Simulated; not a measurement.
**Two states of NbCo₂Sn**

```yaml
crystal:
  lattice:
    - [4.37175, 0.00000, 0.00000]
    - [2.27247, 3.73188, 0.00000]
    - [0.00000, 0.00000, 15.96865]
  atoms:
    - { symbol: Nb, position: [0.78774, 0.78849, 0.18193] }
    - { symbol: Co, position: [0.45428, 0.42965, 0.13722] }
    - { symbol: Co, position: [0.78733, 0.81759, 0.02529] }
    - { symbol: Sn, position: [0.14648, 0.08322, 0.08635] }
```

Single point with PBE, with U_eff = 5.98 eV on Co d (all-electron-ortho-atomic projectors). Cutoff 420 eV, PAW datasets, 5×5×1 (shifted by 0, 0.5, 0 steps) k mesh, fermi-dirac filling (width 0.1 eV).

State A: no moments (no spin polarisation). State B: Nb1 up, Co2 down, Co3 down (collinear spin).

Task: Which state is lower, and how do they differ?

Result: State B is lower by 907.0 meV an atom at zero smearing; in free energy at this smearing B lies -904.8 meV an atom from A.

```
state  free energy (meV/atom)  largest moment in a small sphere (μB)  net moment (μB/cell)  gap on mesh (eV)  pressure (GPa)  largest force (eV/Å)
    A                   904.8                                   0.00                  0.00             metal            -1.7                  1.10
    B                     0.0                                   1.84                  2.46             metal             2.0                  1.55
```

Origin: a slab in vacuum, so it need not be a known compound. Caveats: the exchange-correlation potential is rough where the density is thin; the k mesh is coarse if the cell is a metal; atoms or cell far from equilibrium; stress is the mean over slab and vacuum.

Of two timed runs behind this (inputs of 4 atoms), the shorter needed 52 s of wall time and the longer 65 s, on one thread (processor not recorded). The program was a development build.
